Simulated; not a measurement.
# LaS (rocksalt): zero-pressure volume and bulk modulus with r²SCAN + D3(BJ)-ATM

One table from this session's results is given with a row withheld; the runs are named, their logs left out.

Method: DFT r²SCAN + D3(BJ)-ATM, scalar-relativistic, plane waves, PAW.

1 further run of the same task is left out (it didn't finish).

## Starting point

The structure is cubic, space group Fm-3m (No. 225). Conventional cell: a = 5.842 Å, b = 5.842 Å, c = 5.842 Å, α = 90.00°, β = 90.00°, γ = 90.00°. La (site symmetry m-3m) is surrounded by 6 S at 2.92 Å. Around S (site symmetry m-3m) lie 6 La at 2.92 Å.

As a file:

```
La S
1.0
     0.00000    2.92100    2.92100
     2.92100    0.00000    2.92100
     2.92100    2.92100    0.00000
La S
1 1
Direct
  0.50000 0.50000 0.50000
  0.00000 0.00000 0.00000
```

At PBE, an earlier run found 1.78 GPa for this cell of 24.923 Å³/atom (8×8×8 mesh), metallic.

Set-up of the first run:

Input file input.yaml:

```yaml
crystal:
  lattice:
    - [0.0, 2.9210009391, 2.9210009391]
    - [2.9210009391, 0.0, 2.9210009391]
    - [2.9210009391, 2.9210009391, 0.0]
  atoms:
    - { symbol: La, position: [0.5, 0.5, 0.5] }
    - { symbol: S, position: [0.0, 0.0, 0.0] }
basis:
  ecutwfc: 500
  ecutrho_ratio: 4
kpoints:
  mp_grid: { grid: [8, 8, 8] }
hamiltonian:
  xc: r2scan
  dispersion: d3bjatm
scf:
  occupations: { method: gaussian, width: 0.05 }
output:
  forces: true
  stress: true
  eigenvalues: true
```

On the command line:

```
$ dft run input.yaml --threads 4 --pin off --max-ram 6144MiB --backend cpu --events-out ev --progress --plain --runs-dir out
```

Steps of the session up to this table: At the given cell; Stepping to 25.113 Å³/atom; Stepping to 25.244 Å³/atom; Volume × 0.98 of the new zero; Volume × 1.02 of the new zero; Volume × 0.96 of the new zero; Volume × 1.04 of the new zero.

One table of the session follows, with a row left open; its other results are not shown here.

| volume (Å³/atom) | energy (meV/atom) | pressure (GPa) |
| --- | --- | --- |
| 24.234 | 11.77 | 3.88 |
| 24.739 | ? | ? |
| 25.244 | 0.00 | 0.00 |
| 25.749 | 2.65 | -1.65 |
| 26.254 | 10.22 | -3.12 |

Q: Estimate the row for volume (Å³/atom) = 24.739 from the others.

Worked estimate for «energy (meV/atom)». A straight line through the neighbours (24.234, 11.77) and (25.244, 0.00) gives 11.77 + (0.00 − 11.77) × (24.739 − 24.234) / (25.244 − 24.234) = 5.88; a parabola fitted to 3 rows on both sides gives 3.04.

The run gave: energy (meV/atom): 2.83; pressure (GPa): 1.84. In «energy (meV/atom)» the line misses by +3.05 and the parabola by +0.21.

volume (Å³/atom), energy (meV/atom) and a bar:
```
    24.23       11.8 ##############################
    24.74        2.8 #######
    25.24        0.0 
    25.75        2.7 #######
    26.25       10.2 ##########################
```

Run times: 8 of the runs behind this (inputs of 2 atoms) took 0.87 to 1.1 s of wall time each (median 1 s), on 4 threads of Arm Neoverse V2. Among them: PBE single point, 0.87 s. The hosts were shared, and the program was a development build.
